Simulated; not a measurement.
A relaxed cell of GePt3 is given with its symmetry left out. The cell was found from a structure generator's guess, not taken from experiment.

Theory: DFT PBE, scalar-relativistic, plane waves, PAW. Cutoff 420 eV, Γ-centred mesh, Gaussian smearing, no spin polarisation.

```
Ge Pt
1.0
     2.13469    1.23246    4.09971
    -2.13469    1.23246    4.09971
     0.00000   -2.46493    4.09971
Ge Pt
1 3
Cartesian
  0.0000 0.0000 0.0000
  0.0000 0.0000 8.9649
  0.0000 0.0000 3.3343
  0.0000 0.0000 6.1496
```

The zero of energy is the elements' standard structures at the same level; no fitted shifts are applied.

Q: Find its symmetry and describe it.

A: R-3m (No. 166). Conventional cell: a = 4.269 Å, c = 12.299 Å. Ge is surrounded by 6 Pt at 2.58 Å and 8 Pt at 3.21–3.33 Å; Pt on a site of symmetry 3m is surrounded by 3 Ge at 2.58 Å, 7 Pt at 2.78–2.90 Å and 1 Ge at 3.33 Å; Pt on a site of symmetry -3m is surrounded by 8 Pt at 2.78–2.82 Å and 6 Ge at 3.21 Å.

Q: What is its formation energy per atom?

A: −0.10 eV/atom. It lies below the elements, which doesn't yet make it stable against other compounds or structures.

Q: Is it a metal?

A: Yes, bands cross the Fermi level on the 12×12×12 mesh.

The last run used a 12×12×12 mesh for its 4-atom cell and Gaussian smearing of 0.10 eV. Spin–orbit coupling, which can matter for Pt, is left out. A structure relaxed within its symmetry needn't be a true minimum.

Wall time of the runs with 4 atoms in the input, where recorded: PBE single point, 2.1 s; PBE cell relaxation (2 runs), 27 to 54 s each. They ran on one thread of Intel Xeon 6975P-C (Granite Rapids). Launch command: `dft run input.yaml --threads 1 --pin off --max-ram 2560MiB --backend cpu --events-out ev --progress --plain --runs-dir out`. This isn't a like-for-like benchmark. The hosts were shared, so the times are rough. The program was a development build.
